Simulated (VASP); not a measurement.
# GaSb (F-43m) in VASP: further runs

Aim: see how the results for GaSb move with the level of theory and the settings. Levels: r2SCAN+rVV10, r2SCAN. Tasks: single point, relaxation of cell and atoms.

Program: VASP 6.6.1. These are calculated values, not measurements. Logs are shortened: lines on timing, memory, paths and dates and some standing lists are left out, and cuts for length are marked.

**Experimental background.**

From a printed reference work, data compilation, for a bulk crystal of GaSb at 4.2 K: band gap 0.811 eV (direct).

The runs below are set against these values where they give the same quantity.

### 1 The cell of the first run

The structure is cubic, space group F-43m (No. 216). The conventional cell has a = 6.104 Å, b = 6.104 Å, c = 6.104 Å, α = 90.00°, β = 90.00°, γ = 90.00°. Ga (site symmetry -43m) has 4 Sb at 2.64 Å within 3.5 Å. Within 3.5 Å of Sb (site symmetry -43m) lie 4 Ga at 2.64 Å.

### 2 Single point, r2SCAN+rVV10

Input file POSCAR:

```
GaSb
1.0
    0.0000000000      3.0519361465      3.0519361465
    3.0519361465      0.0000000000      3.0519361465
    3.0519361465      3.0519361465      0.0000000000
Ga Sb
1 1
Direct
    0.0000000000      0.0000000000      0.0000000000
    0.2500000000      0.2500000000      0.2500000000
```

Input file INCAR.step1:

```
ALGO     = Normal         # electronic algorithm
EDIFF    = 1E-5           # SCF threshold, eV
ENCUT    = 550            # plane-wave cutoff, eV
GGA      = PE             # functional
GGA_COMPAT= F            
ISMEAR   = 0              # smearing method
LASPH    = T              # aspherical terms in the spheres
LCHARG   = F              # write CHGCAR
LREAL    = F              # projectors in reciprocal space
LWAVE    = T              # write WAVECAR
NBANDS   = 16             # bands
NELM     = 120            # most SCF steps
PREC     = Accurate       # precision mode
SIGMA    = 0.01           # smearing width, eV
```

Input file INCAR.step2:

```
ALGO     = Normal         # electronic algorithm
BPARAM   = 11.95        
CPARAM   = 0.0093       
EDIFF    = 1E-6           # SCF threshold, eV
ENCUT    = 550            # plane-wave cutoff, eV
GGA_COMPAT= F            
ISIF     = 2              # what is computed and relaxed
ISMEAR   = 0              # smearing method
ISTART   = 1            
IVDW_NL  = 2            
LASPH    = T              # aspherical terms in the spheres
LCHARG   = F              # write CHGCAR
LMIXTAU  = T            
LREAL    = F              # projectors in reciprocal space
LUSE_VDW = T            
LWAVE    = F              # write WAVECAR
METAGGA  = R2SCAN         # meta-GGA
NBANDS   = 16             # bands
NELM     = 120            # most SCF steps
PREC     = Accurate       # precision mode
SIGMA    = 0.01           # smearing width, eV
```

Input file KPOINTS:

```
k-points
0
Gamma
  6 6 6
```

Potentials or basis: VASP PAW PBE potentials, release 64 (Ga_d, Sb).

Run with:

```console
> cat potpaw_PBE.64/Ga_d/POTCAR potpaw_PBE.64/Sb/POTCAR > POTCAR
> cp INCAR.step1 INCAR
> mpirun -np 1 vasp_std > vasp.out
> cp INCAR.step2 INCAR
> mpirun -np 1 vasp_std > vasp.out
```

OUTCAR:

```text
BPARAM = 11.95
   EDIFF = 1E-6
   ENCUT = 550
   ISIF = 2
   ISMEAR = 0
   ISTART = 1
   IVDW_NL = 2
   LASPH = T
   LREAL = F
   METAGGA = R2SCAN
   NELM = 120
   PREC = Accurate

 ion  position               nearest neighbor table
   1  0.000  0.000  0.000-   2 2.64   2 2.64   2 2.64   2 2.64
   2  0.250  0.250  0.250-   1 2.64   1 2.64   1 2.64   1 2.64

  LATTYP: Found a face centered cubic cell.
 ALAT       =     6.1038722930

  Lattice vectors:

 A1 = (   0.0000000000,   3.0519361465,   3.0519361465)
 A2 = (   3.0519361465,   0.0000000000,   3.0519361465)
 A3 = (   3.0519361465,   3.0519361465,   0.0000000000)

Analysis of symmetry for initial positions (statically):
=====================================================================
 Subroutine PRICEL returns:
 Original cell was already a primitive cell.

 Routine SETGRP: Setting up the symmetry group for a
 face centered cubic supercell.

 Subroutine GETGRP returns: Found 24 space group operations
 (whereof 24 operations were pure point group operations)
 out of a pool of 48 trial point group operations.

The static configuration has the point symmetry T_d .

Analysis of symmetry for dynamics (positions and initial velocities):
=====================================================================
 Subroutine PRICEL returns:
 Original cell was already a primitive cell.

 Routine SETGRP: Setting up the symmetry group for a
 face centered cubic supercell.

 Subroutine GETGRP returns: Found 24 space group operations
 (whereof 24 operations were pure point group operations)
 out of a pool of 48 trial point group operations.

The dynamic configuration has the point symmetry T_d .

 Subroutine INISYM returns: Found 24 space group operations
 (whereof 24 operations are pure point group operations),
 and found     1 'primitive' translations

----------------------------------------------------------------------------------------

                                     Primitive cell

  volume of cell :      56.8534

  direct lattice vectors                    reciprocal lattice vectors
     0.000000000  3.051936147  3.051936147    -0.163830426  0.163830426  0.163830426
     3.051936147  0.000000000  3.051936147     0.163830426 -0.163830426  0.163830426
     3.051936147  3.051936147  0.000000000     0.163830426  0.163830426 -0.163830426

  length of vectors
     4.316089490  4.316089490  4.316089490     0.283762622  0.283762622  0.283762622

  position of ions in fractional coordinates (direct lattice)
     0.000000000  0.000000000  0.000000000
     0.250000000  0.250000000  0.250000000

  ion indices of the primitive-cell ions
   primitive index   ion index
                 1           1
                 2           2

----------------------------------------------------------------------------------------

 KPOINTS: k-points

Automatic generation of k-mesh.
 Grid dimensions read from file:
 generate k-points for:    6    6    6

 Generating k-lattice:

  Cartesian coordinates                     Fractional coordinates (reciprocal lattice)
    -0.027305071  0.027305071  0.027305071     0.166666667  0.000000000  0.000000000
     0.027305071 -0.027305071  0.027305071     0.000000000  0.166666667  0.000000000
     0.027305071  0.027305071 -0.027305071     0.000000000  0.000000000  0.166666667

  Length of vectors
     0.047293770  0.047293770  0.047293770

  Shift w.r.t. Gamma in fractional coordinates (k-lattice)
     0.000000000  0.000000000  0.000000000

 Subroutine IBZKPT returns following result:
 ===========================================

 Found     16 irreducible k-points:

 Following reciprocal coordinates:
            Coordinates               Weight
  0.000000  0.000000  0.000000      1.000000
  0.166667  0.000000  0.000000      8.000000
  0.333333  0.000000  0.000000      8.000000
  0.500000  0.000000  0.000000      4.000000
  0.166667  0.166667  0.000000      6.000000
  0.333333  0.166667  0.000000     24.000000
[... 8 lines left out ...]
 -0.333333  0.333333  0.166667     24.000000
 -0.333333  0.500000  0.166667     12.000000
   k-points           NKPTS =     16   k-points in BZ     NKDIM =     16   number of bands    NBANDS=     16
   number of dos      NEDOS =    301   number of ions     NIONS =      2
   total plane-waves  NPLWV =  46656
   dimension x,y,z NGX =    36 NGY =   36 NGZ =   36
   dimension x,y,z NGXF=    72 NGYF=   72 NGZF=   72
   ions per type =               1   1
   NGX,Y,Z   is equivalent  to a cutoff of  13.87, 13.87, 13.87 a.u.
   NGXF,Y,Z  is equivalent  to a cutoff of  27.73, 27.73, 27.73 a.u.
 SYSTEM =  unknown system
   PREC   = accura    normal or accurate (medium, high low for compatibility)
   ISTART =      1    job   : 0-new  1-cont  2-samecut
   ICHARG =      0    charge: 1-file 2-atom 10-const
   ISPIN  =      1    spin polarized calculation?
   LNONCOLLINEAR =      F non collinear calculations
   LSORBIT =      F    spin-orbit coupling
   LASPH  =      T    aspherical Exc in radial PAW
   ENCUT  =  550.0 eV  40.42 Ry    6.36 a.u.   8.25  8.25  8.25*2*pi/ulx,y,z
   NELM   =    120;   NELMIN=  2; NELMDL=  0     # of ELM steps
   EDIFF  = 0.1E-05   stopping-criterion for ELM
   LREAL  =      F    real-space projection
   EDIFFG = 0.1E-04   stopping-criterion for IOM
   NSW    =      0    number of steps for IOM
   IBRION =     -1    ionic relax: 0-MD 1-quasi-New 2-CG
   NFREE  =      0    steps in history (QN), initial steepest desc. (CG)
   ISIF   =      2    stress and relaxation
   ISYM   =      2    0-nonsym 1-usesym 2-fastsym
   POTIM  = 0.5000    time-step for ionic-motion
   TEBEG  =    0.0;   TEEND  =   0.0 temperature during run
   PSTRESS=    0.0 pullay stress
   NELECT =      18.0000    total number of electrons
   NUPDOWN=      -1.0000    fix difference up-down
   EMIN   =  10.00;   EMAX   =-10.00  energy-range for DOS
   EFERMI =   0.00;   METHOD = LEGACY
   ISMEAR =     0;   SIGMA  =   0.01  broadening in eV -4-tet -1-fermi 0-gaus
   EFERMI_NEDOS =   21; number of points for ismear=-14 and -15
   IALGO  =     38    algorithm
   IMIX   =      4    mixing-type and parameters
     AMIX     =   0.40;   BMIX     =  1.00
     AMIX_MAG =   1.60;   BMIX_MAG =  1.00
  volume/ion in A,a.u.               =      28.43       191.83
  Fermi-wavevector in a.u.,A,eV,Ry     =   1.115784  2.108526 16.938906  1.244974
  Thomas-Fermi vector in A             =   2.252392
   LORBIT       =      0    0 simple, 1 ext, 2 COOP (PROOUT), +10 PAW based schemes
   METAGGA = R2SCAN    functional components
   LHFCALC =     F    Hartree Fock is set to
   AEXX    =    0.0000 exact exchange contribution
   IVDW_NL    =     2    kernel type
   BPARAM     =11.9500
   IVDW    =     0    specifies the selected vdW correction
   LEPSILON=     F    determine dielectric tensor
   LRPA    =     F    only Hartree local field effects (RPA)
 non-spin polarized calculation
 Gauss-broadening in eV      SIGMA  =   0.01
  energy-cutoff  :      550.00
  volume of cell :       56.85
 maximum number of plane-waves:      1687
 NGX is ok and might be reduce to    36

 number of electron      18.0000007 magnetization

 Free energy of the ion-electron system (eV)
  ---------------------------------------------------
  ext. energy  EPLUGINS =         0.00000000
  ---------------------------------------------------
  free energy    TOTEN  =       -36.95695482 eV

  energy without entropy =      -36.95695482  energy(sigma->0) =      -36.95695482

 E-fermi :   4.7996     XC(G=0):  -9.8107

 val. band max:        4.7530237564   @ k =   0.0000   0.0000   0.0000
 cond. band min:       5.2528893309   @ k =   0.0000   0.0000   0.0000
 fundamental gap:      0.4998655745
 Fermi energy:         4.7995886935

 k-point     1 :       0.0000    0.0000    0.0000
  band No.  band energies     occupation
      1     -10.7550      2.00000
      2     -10.7550      2.00000
      3     -10.7550      2.00000
      4     -10.6970      2.00000
      5     -10.6970      2.00000
      6      -7.2367      2.00000
[... 8 lines left out ...]
     15      13.7638      0.00000
     16      13.7638      0.00000

 k-point     2 :       0.1667    0.0000    0.0000
  band No.  band energies     occupation
      1     -10.7629      2.00000
      2     -10.7516      2.00000
      3     -10.7516      2.00000
      4     -10.6973      2.00000
      5     -10.6973      2.00000
      6      -6.9356      2.00000
[... 8 lines left out ...]
     15      12.7589      0.00000
     16      12.7589      0.00000

 k-point     3 :       0.3333    0.0000    0.0000
  band No.  band energies     occupation
      1     -10.7783      2.00000
      2     -10.7454      2.00000
      3     -10.7454      2.00000
      4     -10.6972      2.00000
      5     -10.6972      2.00000
      6      -6.1301      2.00000
[... 8 lines left out ...]
     15      13.3067      0.00000
     16      13.3067      0.00000

 k-point     4 :       0.5000    0.0000    0.0000
  band No.  band energies     occupation
      1     -10.7858      2.00000
      2     -10.7428      2.00000
      3     -10.7428      2.00000
      4     -10.6967      2.00000
      5     -10.6967      2.00000
      6      -5.4895      2.00000
[... 8 lines left out ...]
     15      15.2455      0.00000
     16      15.2455      0.00000
[... 172 lines left out ...]
 k-point    14 :       0.5000    0.3333    0.1667
  band No.  band energies     occupation
      1     -10.7911      2.00000
      2     -10.7385      2.00000
      3     -10.7354      2.00000
      4     -10.7030      2.00000
      5     -10.6953      2.00000
      6      -5.4378      2.00000
[... 8 lines left out ...]
     15      14.3114      0.00000
     16      16.3848      0.00000

 k-point    15 :      -0.3333    0.3333    0.1667
  band No.  band energies     occupation
      1     -10.7946      2.00000
      2     -10.7376      2.00000
      3     -10.7326      2.00000
      4     -10.7021      2.00000
      5     -10.6966      2.00000
      6      -4.8600      2.00000
[... 8 lines left out ...]
     15      15.8238      0.00000
     16      16.0485      0.00000

 k-point    16 :      -0.3333    0.5000    0.1667
  band No.  band energies     occupation
      1     -10.7996      2.00000
      2     -10.7336      2.00000
      3     -10.7288      2.00000
      4     -10.7058      2.00000
      5     -10.6949      2.00000
      6      -4.5496      2.00000
[... 8 lines left out ...]
     15      15.3563      0.00000
     16      16.7592      0.00000

------------------------ aborting loop because EDIFF is reached ----------------------------------------

  FORCE on cell =-STRESS in cart. coord.  units (eV):
  Direction    XX          YY          ZZ          XY          YZ          ZX
  --------------------------------------------------------------------------------------
  -------------------------------------------------------------------------------------
  Total        0.0598880      0.0598880      0.0598880      0.0000000      0.0000000      0.0000000
  in kB        1.6876953      1.6876953      1.6876953      0.0000000      0.0000000      0.0000000
  external PRESSURE =       1.6876953 kB  Pullay stress =       0.0000000 kB

 VOLUME and BASIS-vectors are now :
 -----------------------------------------------------------------------------
  energy-cutoff  :      550.00
  volume of cell :       56.85
      direct lattice vectors                 reciprocal lattice vectors
     0.000000000  3.051936147  3.051936147    -0.163830426  0.163830426  0.163830426
     3.051936147  0.000000000  3.051936147     0.163830426 -0.163830426  0.163830426
     3.051936147  3.051936147  0.000000000     0.163830426  0.163830426 -0.163830426

 POSITION                                       TOTAL-FORCE (eV/Angst)
 -----------------------------------------------------------------------------------
      0.00000      0.00000      0.00000        -0.000000     -0.000000     -0.000000
      1.52597      1.52597      1.52597         0.000000      0.000000      0.000000
 -----------------------------------------------------------------------------------
    total drift:                                0.000000      0.000000      0.000000

  FREE ENERGIE OF THE ION-ELECTRON SYSTEM (eV)
  ---------------------------------------------------
  free  energy   TOTEN  =       -36.9569548204 eV

  energy  without entropy=      -36.9569548204  energy(sigma->0) =      -36.95695482
```

Wall time 3.4 min (1 thread of Intel Xeon 8481C, shared host); peak memory 0.39 GiB.

What came out:

| Item | Value |
| --- | --- |
| Free energy | -36.9570 eV |
| Pressure | 0.2 GPa |
| Band gap on the k mesh | 0.50 eV |

Caveat: semilocal functionals underestimate gaps, and a narrow one can read as zero; the PAW data sets were made with another functional, which shifts forces and pressure a little; spin-orbit coupling is left out, which moves the levels of the heavy elements.

(Part 1 of 2 ends here.)
